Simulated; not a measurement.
Method: DFT PBE, scalar-relativistic, plane waves, PAW, and for the lanthanide a 4f-in-core norm-conserving potential. Settings: cutoff 690 eV, Γ-centred meshes spaced at most about 0.3 Å⁻¹, and about 0.25 Å⁻¹ or finer for metals (2π included), Gaussian smearing. No spin polarisation.

Each guess is relaxed in cell and atoms at zero pressure, on a coarse mesh first where it starts far from rest and then on a converged one. The steps can't lower the symmetry of the start, but it can rise. Energies are static (0 K, no zero-point motion).

Two unrelaxed guesses for LiSm:

A.

```xyz
4
Lattice="2.9183 0.0000 0.0000 0.0000 2.9183 0.0000 0.0000 0.0000 8.9982" Properties=species:S:1:pos:R:3 pbc="T T T"
Li    0.0000    1.4592    5.4709
Li    1.4592    0.0000    3.5273
Sm    0.0000    1.4592    1.1698
Sm    1.4592    0.0000    7.8284
```

B.

```xyz
2
Lattice="3.2005 0.0000 0.0000 0.0000 3.2005 0.0000 0.0000 0.0000 3.2005" Properties=species:S:1:pos:R:3 pbc="T T T"
Li    1.6002    1.6002    1.6002
Sm    0.0000    0.0000    0.0000
```

Question: Do they relax into the same structure? If not, which is lower?

Answer: No. A ends lower, by 97 meV/atom. A: P4/nmm at 19.2 Å³/atom → P4/nmm at 26.8 Å³/atom; B: Pm-3m at 16.4 Å³/atom → Pm-3m (caesium chloride type) at 26.9 Å³/atom. Counting all near atoms (those within 1.25 times the shortest distance at each site; a plus sign parts nearer from farther groups), the end of A has Li 4+5, Sm 13 and the end of B has Li 8+6, Sm 8+6. End of A. Conventional cell: a = 3.677 Å, c = 7.942 Å. Around Li lie 4 Li at 2.93 Å, 5 Sm at 3.35–3.47 Å and 4 Li at 3.68 Å; Sm is surrounded by 5 Li at 3.35–3.47 Å and 8 Sm at 3.51–3.68 Å. End of B. Conventional cell: a = 3.773 Å. Around Li lie 8 Sm at 3.27 Å and 6 Li at 3.77 Å; Sm is surrounded by 8 Li at 3.27 Å and 6 Sm at 3.77 Å.

Cells without such a test can be saddle points. Shaken at random and relaxed again, the end of A came back. Even the lowest of the cells shown lies +0.06 eV/atom against the elements. Some candidate types were left out of the draw beforehand, so a known form may be missing.

The lanthanide is trivalent by construction, without f bands, f moments or other valences. The reference runs of the other elements, and any phases without the lanthanide, used 420 eV, which shifts energies against them by under 10 meV/atom. The lanthanide's reference is the lowest of its hcp, dhcp and fcc cells.
